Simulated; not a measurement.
## A series in volume ratio on LaCu2

All results are calculated. Plane-wave density functional theory, PAW datasets, Gaussian smearing 0.05 eV: equation of state, the given zero-pressure cell scaled in volume with shape and atoms relaxed.

The cell before it is scaled or strained (space group P6/mmm, No. 191):
```
LaCu2
1.0
      4.2273     0.0000     0.0000
     -2.1137     3.6610     0.0000
      0.0000     0.0000     3.6819
La Cu
1 2
Direct
  0.00000 0.00000 0.00000
  0.33330 0.66670 0.50000
  0.66670 0.33330 0.50000
```

Settings of every row: functional LDA; exact exchange fraction 0; fraction rule fixed; exchange screening 0 Å⁻¹; dispersion none; spin treatment none; moment partition spheres; spin axis none; wave cutoff 420 eV; k mesh 8x8x6.

Atom hubbard u: 0 on all atoms.

Limits: no spin-orbit coupling, which matters for these elements.

| row | volume ratio | V (Å³/atom) | energy above given cell (meV per atom) | pressure (GPa) |
| --- | --- | --- | --- | --- |
| 1 | 0.96 | 18.234 | 8.83 | 3.77 |
| 2 | 0.98 | 18.614 | ? | ? |
| 3 | 1 | 18.994 | 0 | 0.11 |
| 4 | 1.02 | 19.374 | 1.69 | -1.48 |
| 5 | 1.04 | 19.754 | 7 | -2.95 |

Question: what energy above given cell and pressure should row 2 give?

Worked fit of energy above given cell. Take u = (V_r/V)^(2/3) − 1 with V_r = 19.184 Å³ an atom, which is twice the finite (Eulerian) strain; such expansions in the strain, on which the Birch-Murnaghan equation of state is built, carry the rest volume and the bulk modulus. The shown rows have u = 0.03444, 0.00666, -0.00655, -0.01933. Least squares give energy above given cell = 0.377 − 131.01 × u + 10931.9 × u² meV per atom; a straight line predicts inner rows, each left out in turn, worse (root mean square 4.8 against 0.029 meV per atom). The rows lie off it by 0.00, 0.01, -0.01, 0.01. Its lowest point lies at u = 0.0060, or V = 19.01 Å³ an atom, and the curvature there gives the bulk modulus with shape and atoms relaxed, B = (4/9)(1 + u)² E″(u)/V = 82.9 GPa. The withheld row has u = 0.02031, so the fit gives 0.377 − 131.01 × (0.02031) + 10931.9 × (0.02031)² = 2.23 meV per atom.

The calculation gave 2.27 meV per atom. The fit lies 0.04 meV per atom (1.8 % of the value, 0.45 % of the column's range) below it; its largest miss of a shown row is 0.01 meV per atom.

Worked fit of pressure. Take u = (V_r/V)^(2/3) − 1 with V_r = 19.184 Å³ an atom, which is twice the finite (Eulerian) strain; such expansions in the strain, on which the Birch-Murnaghan equation of state is built, carry the rest volume and the bulk modulus. The shown rows have u = 0.03444, 0.00666, -0.00655, -0.01933. Least squares give pressure = −0.704 + 121.05 × u + 256.2 × u² GPa; a straight line predicts inner rows, each left out in turn, worse (root mean square 0.11 against 0.011 GPa). The rows lie off it by 0.00, 0.00, 0.01, 0.00. The pressure vanishes at u = 0.0057, or V = 19.02 Å³ an atom, and there the bulk modulus with shape and atoms relaxed is B = −V dP/dV = (2/3)(1 + u) dP/du = 83.1 GPa. The withheld row has u = 0.02031, so the fit gives −0.704 + 121.05 × (0.02031) + 256.2 × (0.02031)² = 1.86 GPa.

The calculation gave 1.85 GPa. The fit lies 0.01 GPa (0.15 % of the column's range) above it, one unit of the last digit.

Time and hardware: 5 of the runs behind this (LDA fixed-volume relaxation; inputs of 3 atoms) took 4.1 to 5.6 s of wall time each (median 5.3 s), on 4 threads of Arm Neoverse V1. Launch command: `dft run input.yaml --threads 4 --pin off --max-ram 6144MiB --backend cpu --events-out ev --progress --plain --runs-dir out`. The hosts were shared, so the times are rough. The program was a development build.
